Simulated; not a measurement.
An input:

```yaml
crystal:
  lattice:
    - [0.0, 4.8473594538, 4.8473594538]
    - [4.8473594538, 0.0, 4.8473594538]
    - [4.8473594538, 4.8473594538, 0.0]
  atoms:
    - { symbol: K, position: [0.125, 0.125, 0.125] }
    - { symbol: K, position: [0.875, 0.875, 0.875] }
hamiltonian:
  xc: rpbe
  pseudopotentials:
    kind: paw
    paw:
      K: "pseudopotentials/K.paw"
basis:
  ecutwfc: 420
  fft_grid_basis: typed
kpoints:
  mp_grid: { grid: [6, 6, 6], shift: [0, 0, 0] }
magnetization:
  spin_polarized: false
scf:
  occupations: { method: fermi_dirac, width: 0.1 }
  lower_state_search: "off"
output:
  stress: true
```

Terminal output

```
Engine: dft, aarch64-unknown-linux-gnu
Pseudopotentials: kind: paw
Pseudopotential: K, paw, valence charge 9, recommended cutoff 420 eV (normal) 
Functional definition: RPBE
  parameter kappa = 0.804
  parameter beta = 0.06672455060314922
  exchange = rpbe_x(kappa = kappa, mu = beta*pi^2/3)
  correlation = pbe_c(beta = beta)
Crystal: 2 atoms, lattice volume = 227.796 Å³
Basis set: ecut = 420 eV, 4477 PW (Γ)
Bands: 13, of which v1, the nominal top of the filled ones, is band 9 counted from 1 (8 counted from 0)
Symmetry: 48 space group operations
Space group: Fd-3m (ITA 227), of the structure as read, at distance tolerance 6.1e-5 Å
k-points: 16 of 216
Non-local potential: K, projectors of the file, l = 0: 3, l = 1: 2, l = 2: 2
PAW form: soft (Blöchl's): semilocal exchange-correlation on the pseudo side does not see the compensation charge
PAW frozen core: K, regenerated for the run's functional, and the local potential with it (the file was generated under x = pbe(κ = 0.804, μ = 0.2195149727645171), c = pbe(β = 0.06672455060314922))
PAW one-centre angular grid: K, 110 points (default); XC on 64 Gauss nodes
Initial density: superposition of atomic densities (neutral atoms: chi_scale 0, normalization atom), corrected by the library's trained network
Initial wavefunctions: pseudopotential atomic-orbital guess
Functional: x = rpbe, c = pbe(β = 0.06672455060314922)
SCF iter   1: F=—  HF=-3083.596057 eV  |F-HF|=—  |Δ(HF+E_count)|=         —  Δρ=1.69e-3  dr2=1.67e-2  ethr=1.77e-3  ⟨swp⟩=6.1  Hψ=1333  notcnv=0
SCF iter   2: F=—  HF=-3083.612181 eV  |F-HF|=—  |Δ(HF+E_count)|=   1.61e-2  Δρ=7.32e-4  dr2=6.57e-3  ethr=9.29e-5  ⟨swp⟩=2.0  Hψ=416  notcnv=0
SCF iter   3: F=—  HF=-3083.616211 eV  |F-HF|=—  |Δ(HF+E_count)|=   4.03e-3  Δρ=5.16e-4  dr2=8.94e-4  ethr=3.65e-5  ⟨swp⟩=2.0  Hψ=239  notcnv=0
SCF iter   4: F=—  HF=-3083.616303 eV  |F-HF|=—  |Δ(HF+E_count)|=   9.17e-5  Δρ=7.90e-5  dr2=4.06e-5  ethr=4.97e-6  ⟨swp⟩=2.0  Hψ=326  notcnv=0
SCF iter   5: F=—  HF=-3083.616284 eV  |F-HF|=—  |Δ(HF+E_count)|=   1.89e-5  Δρ=1.17e-5  dr2=8.88e-7  ethr=2.25e-7  ⟨swp⟩=2.5  Hψ=288  notcnv=0
SCF iter   6: F=-3083.616286 eV  HF=-3083.616286 eV  |F-HF|=8.53e-8  |Δ(HF+E_count)|=   2.26e-6  Δρ=2.46e-6  dr2=1.70e-8  ethr=5.56e-10  ⟨swp⟩=4.9  Hψ=744  notcnv=0
SCF 1 converged in 6 iterations: F = -3083.616286 eV  dr2 = 1.70e-8
SCF converged after 6 iterations
Free energy (F): -3083.616286 eV
Harris-Foulkes:  -3083.616286 eV  (|F-HF|=8.53e-8)
Internal energy: -3083.558272 eV  (E = F + TS)
E sigma→0 (E₀):  -3083.587279 eV
Entropy (-TS):   -0.058014 eV (-29.007 meV/atom)
Fermi energy:    0.482939 eV
--- Per-component energies (eV) ---
  E_band       = -317.847011
  E_kinetic    = 503.739414
  E_local      = -1785.282277  (includes V_loc(G=0)·N_el)
  E_nonlocal   = 24.382998
  E_hartree    = 660.844291
  E_xc         = -268.359274
  E_vxc        = -325.761663  (∫ρ·V_xc dr)
  E_paw        = -1570.699328  (= ΣΔE_a)
  E_vpaw       = -56.611222  (= ΣTr[D̂ρ^β])
  E_aug_tail   = -0.000007  (compensation charges beyond the density's cutoff)
  E_ewald      = -648.085479
  E_core_change = -0.098611  (= ΣΔE_core)
  E_smearing   = -0.058014  (= −TS)
  E_closure    = 0.000000  (closes the sum)
  Σ components = -3083.616286   (vs F -3083.616286, Δ=0.00e0)
--- Stress (GPa, compression-positive) ---
        0.103175      -0.000000      -0.000000
       -0.000000       0.103175       0.000000
       -0.000000       0.000000       0.103175
  P = ⅓ Tr σ = 0.1032 GPa (1.032 kbar)
```

Cost: the RPBE equation of state behind this (2 atoms in its input) took 1.1 s (wall time) on 2 threads of Arm Neoverse V1. The host was shared, and the program was a development build.
